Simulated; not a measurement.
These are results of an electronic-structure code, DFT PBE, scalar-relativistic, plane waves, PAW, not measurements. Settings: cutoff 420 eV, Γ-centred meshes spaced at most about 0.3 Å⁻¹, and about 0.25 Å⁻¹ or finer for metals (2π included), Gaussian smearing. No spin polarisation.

These are static total energies at zero pressure.

Problem. Order these relaxed structures of Cu₂PbS₄ by energy, lowest first, with the energy over the lowest of them.
A. Space group P-42m (No. 111), tetragonal, a = 5.251 Å, c = 5.657 Å. Cu is surrounded by 4 S at 2.27 Å; around Pb lie 4 S at 2.59 Å; around S lie 2 Cu at 2.27 Å and 1 Pb at 2.59 Å.
B. Space group P-3m1 (No. 164), trigonal, a = 3.804 Å, c = 12.379 Å. Cu has 4 S at 2.26–2.27 Å; Pb is surrounded by 6 S at 2.76 Å; S on its first site has 1 Cu at 2.27 Å and 3 Pb at 2.76 Å; S on its second site has 3 Cu at 2.26 Å.
C. Space group Fd-3m (No. 227), cubic, a = 10.505 Å. Around Cu lie 6 S at 2.44 Å; around Pb lie 4 S at 2.63 Å; around S lie 3 Cu at 2.44 Å and 1 Pb at 2.63 Å.
D. Space group P4mm (No. 99), tetragonal, a = 3.392 Å, c = 13.145 Å. Cu on its first site is surrounded by 4 S at 2.41 Å and 1 Pb at 3.09 Å; around Cu on its second site lie 1 S at 2.26 Å and 4 S at 2.53 Å; Pb is surrounded by 4 S at 2.81 Å, 1 Cu at 3.09 Å and 4 Pb at 3.39 Å; S on its first site is surrounded by 1 Cu at 2.26 Å and 4 Pb at 2.81 Å; 3 more sites not described.

Solution. A (0 meV/atom), C (17 meV/atom), B (35 meV/atom), D (56 meV/atom). Forms: A P-42m; C spinel type, Fd-3m; B P-3m1; D P4mm. Counting S atoms around Cu and Pb (those within 1.25 times the shortest such distance or 1.15 times the sum of covalent radii, 1.27 where that leaves under three; a plus sign parts nearer from farther groups; a slash parts the counts of unlike sites): A has Cu 4, Pb 4; C has Cu 6, Pb 4; B has Cu 4, Pb 6; D has Cu 4/1+4, Pb 4. D holds S–S pairs (shortest 1.98 Å) (bonds between like non-metal atoms; other contacts aren't counted). All come from invented guesses.

For metals, differences of a few meV/atom aren't resolved. No dispersion correction is applied, so the spacing and binding between layers, chains or molecules are poorly described (P-3m1, P4mm), and this can change margins and order among such cells. These runs have no spin–orbit coupling, which can matter for Pb. No Hubbard U is applied to the 3d shell of Cu. Cells relaxed within their symmetry can be saddle points. Some types were kept out of the candidates beforehand, so the set may lack a known form.
